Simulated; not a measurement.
Computed with DFT PBE, scalar-relativistic, plane waves, PAW. All cells share a 420 eV cutoff and Γ-centred k meshes spaced at most about 0.3 Å⁻¹ (about 0.25 or finer for metals, 2π included). No spin polarisation.

These are static total energies at zero pressure.

Two forms of Ga2SnO2 were relaxed alike.

A.

```cif
data_structure
_symmetry_space_group_name_H-M 'P6_3/mmc'
_symmetry_Int_Tables_number 194
_cell_length_a 3.1743
_cell_length_b 3.1743
_cell_length_c 19.0604
_cell_angle_alpha 90.000
_cell_angle_beta 90.000
_cell_angle_gamma 120.000
_cell_volume 166.32
loop_
_atom_site_label
_atom_site_type_symbol
_atom_site_symmetry_multiplicity
_atom_site_Wyckoff_symbol
_atom_site_fract_x
_atom_site_fract_y
_atom_site_fract_z
_atom_site_occupancy
Ga1 Ga 4 f 0.66667 0.33333 0.38555 1
Sn1 Sn 2 b 0.00000 0.00000 0.75000 1
O1 O 4 f 0.66667 0.33333 0.57848 1
```

B.

```cif
data_structure
_symmetry_space_group_name_H-M 'P-3m1'
_symmetry_Int_Tables_number 164
_cell_length_a 3.1804
_cell_length_b 3.1804
_cell_length_c 9.4016
_cell_angle_alpha 90.000
_cell_angle_beta 90.000
_cell_angle_gamma 120.000
_cell_volume 82.36
loop_
_atom_site_label
_atom_site_type_symbol
_atom_site_symmetry_multiplicity
_atom_site_Wyckoff_symbol
_atom_site_fract_x
_atom_site_fract_y
_atom_site_fract_z
_atom_site_occupancy
Ga1 Ga 2 d 0.33333 0.66667 0.27463 1
Sn1 Sn 1 a 0.00000 0.00000 0.00000 1
O1 O 2 d 0.66667 0.33333 0.34653 1
```

**Question.** Which would you expect to be lower, and how large is the difference?

**Answer.** A is lower, by 38 meV/atom. A has space group P6_3/mmc (No. 194), 16.6 Å³/atom and no gap on its mesh; B has space group P-3m1 (No. 164), 16.5 Å³/atom and no gap. In A, around Ga lie 3 O at 1.96 Å, 3 Sn at 3.17 Å and 6 Ga at 3.17 Å; Sn has 6 Ga at 3.17 Å and 6 Sn at 3.17 Å; around O lie 3 Ga at 1.96 Å. In B, around Ga lie 3 O at 1.96 Å, 3 Sn at 3.17 Å and 6 Ga at 3.18 Å; Sn has 6 Ga at 3.17 Å and 6 Sn at 3.18 Å; around O lie 3 Ga at 1.96 Å. Both come from invented guesses.

Weakly bound directions are ill-defined at this level, which has no dispersion term (P6_3/mmc, P-3m1), and this can change margins and order among such cells. Cells relaxed within their symmetry can be saddle points.
